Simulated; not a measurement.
The calculation used DFT PBE, scalar-relativistic, plane waves, PAW. Settings: cutoff 420 eV, Γ-centred meshes spaced at most about 0.3 Å⁻¹, and about 0.25 Å⁻¹ or finer for metals (2π included), Gaussian smearing. No spin polarisation.

Temperature and zero-point effects are left out.

Compare these two cells of Hf3Si2, each relaxed at this level.

A.

```
Hf Si
1.0
    -1.98347    2.89648    4.01030
     1.98347   -2.89648    4.01030
     1.98347    2.89648   -4.01030
Hf Si
3 2
Direct
  0.00000 0.00000 0.00000
  0.29434 0.79434 0.50000
  0.70566 0.20566 0.50000
  0.70480 0.50000 0.20480
  0.29520 0.50000 0.79520
```

B.

```
Hf Si
1.0
     7.00731    0.00000    0.00000
    -3.50365    6.06851    0.00000
     0.00000    0.00000    4.51875
Hf Si
6 4
Direct
  0.39209 0.08950 0.25000
  0.30259 0.39209 0.75000
  0.91050 0.30259 0.25000
  0.60791 0.91050 0.75000
  0.69741 0.60791 0.25000
  0.08950 0.69741 0.75000
  0.00000 0.00000 0.00000
  0.00000 0.00000 0.50000
  0.33333 0.66667 0.25000
  0.66667 0.33333 0.75000
```

Task: Which form is favoured at zero pressure, and by what margin per atom?

Result: A is lower, by 185 meV/atom. A has space group Immm (No. 71), 18.4 Å³/atom and no gap on its mesh; B has space group P6_3/m (No. 176), 19.2 Å³/atom and no gap. Counting Si atoms around Hf (those within 1.25 times the shortest such distance or 1.15 times the sum of covalent radii, 1.27 where that leaves under three; a slash parts the counts of unlike sites), A has Hf 4/6 and B has Hf 5. A holds Si–Si pairs (shortest 2.37 Å); B holds Si–Si chains (shortest 2.26 Å). The denser one is the lower, and pressure would at first widen the difference. Both come from invented guesses. The lowest form computed isn't among them: it has space group P4/mbm (No. 127), 18.1 Å³/atom, is reached from a Materials Project cell and lies 191 meV/atom below the best shown.

Spin–orbit coupling, which can matter for Hf, is left out. Cells relaxed within their symmetry can be saddle points. Some types were kept out of the candidates beforehand, so the set may lack a known form.
